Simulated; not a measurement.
All numbers below come from DFT PBE, scalar-relativistic, plane waves, PAW. Settings: cutoff 420 eV, Γ-centred meshes spaced at most about 0.3 Å⁻¹, and about 0.25 Å⁻¹ or finer for metals (2π included), Gaussian smearing. No spin polarisation in the final relaxations.

Temperature and zero-point effects are left out.

Two forms of Nb2SiN2 were relaxed alike.

A.

```
Nb Si N
1.0
     1.78527    1.03073    6.26930
    -1.78527    1.03073    6.26930
     0.00000   -2.06146    6.26930
Nb Si N
2 1 2
Direct
  0.08417 0.08417 0.08417
  0.91583 0.91583 0.91583
  0.50000 0.50000 0.50000
  0.60431 0.60431 0.60431
  0.39569 0.39569 0.39569
```

B.

```
Nb Si N
1.0
     3.17319    0.00000    0.00000
    -1.58659    2.74806    0.00000
     0.00000    0.00000    9.63396
Nb Si N
2 1 2
Direct
  0.33333 0.66667 0.27219
  0.66667 0.33333 0.72781
  0.00000 0.00000 0.50000
  0.33333 0.66667 0.81048
  0.66667 0.33333 0.18952
```

Question: Which form is favoured at zero pressure, and by what margin per atom?

Answer: B is lower, by 235 meV/atom. A has space group R-3m (No. 166), 13.8 Å³/atom and no gap on its mesh; B has space group P-3m1 (No. 164), 16.8 Å³/atom and no gap. The shortest distance is 1.96 Å (Si–N) in A and 2.00 Å (Nb–N) in B. In A, Nb has 3 N at 2.10 Å and 3 Si at 2.58 Å; Si has 2 N at 1.96 Å and 6 Nb at 2.58 Å; N has 1 Si at 1.96 Å and 3 Nb at 2.10 Å. In B, around Nb lie 3 N at 2.00 Å and 3 Si at 2.86 Å; around Si lie 6 Nb at 2.86 Å and 6 Si at 3.17 Å; around N lie 3 Nb at 2.00 Å. Both come from invented guesses. A third cell relaxed alike, in P-3m1, lies 82 meV/atom below the lower of the two.

Weakly bound directions are ill-defined at this level, which has no dispersion term (P-3m1), and this can change margins and order among such cells. A magnetic state wasn't ruled out in cells without spin, among them R-3m. Cells relaxed within their symmetry can be saddle points.

Run times: 3 of the runs behind this (PBE cell relaxation; inputs of 5 atoms) needed 26 to 95 s of wall time each, on one thread of Arm Neoverse V2. Launch command: `dft run input.yaml --threads 1 --pin off --max-ram 2560MiB --backend cpu --events-out ev --progress --plain --runs-dir out`. The hosts were shared, and the program was a development build.
